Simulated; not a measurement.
# CuO (F-43m): equation of state

How stiff is CuO in PBE, and what volume does it want? The cell is scaled to several volumes.

Everything below comes from runs of the program. Logs are shortened: lines on timing, memory, paths and dates and some standing lists are left out, and cuts for length are marked.

**1. Starting point**

Symmetry: F-43m, No. 216, cubic system. Conventional cell: a = 4.655 Å, b = 4.655 Å, c = 4.655 Å, α = 90.00°, β = 90.00°, γ = 90.00°. Around Cu (site symmetry -43m) lie 4 O at 2.02 Å. Around O (site symmetry -43m) lie 4 Cu at 2.02 Å.

Measurements of this composition are mostly on another form, of space group No. 15.

**2. Equation of state, PBE**

Potentials or basis: all-electron LAPW, scalar-relativistic.

No new run: the results of the series are fitted here.

What came out:

```yaml
Equilibrium_volume: "11.58 Å³/atom (rough: see the caveat)"
Bulk_modulus: 137 GPa (rough)
```

Energy against volume, from the lowest point:
```csv
volume (Å³/atom),energy (meV/atom)
11.848,0.00
12.100,6.68
12.353,17.00
12.605,30.54
12.857,46.93
13.109,65.82
13.361,86.91
```

Caveat: the minimum lies near or beyond the end of the volumes run; the run has no spin polarisation.

Cost: the PBE equation of state behind this (2 atoms in its input) needed 2.5 min (wall time) on one thread of AMD EPYC 7R43 (Zen 3). The host was shared, so the time is rough. The program was a development build.
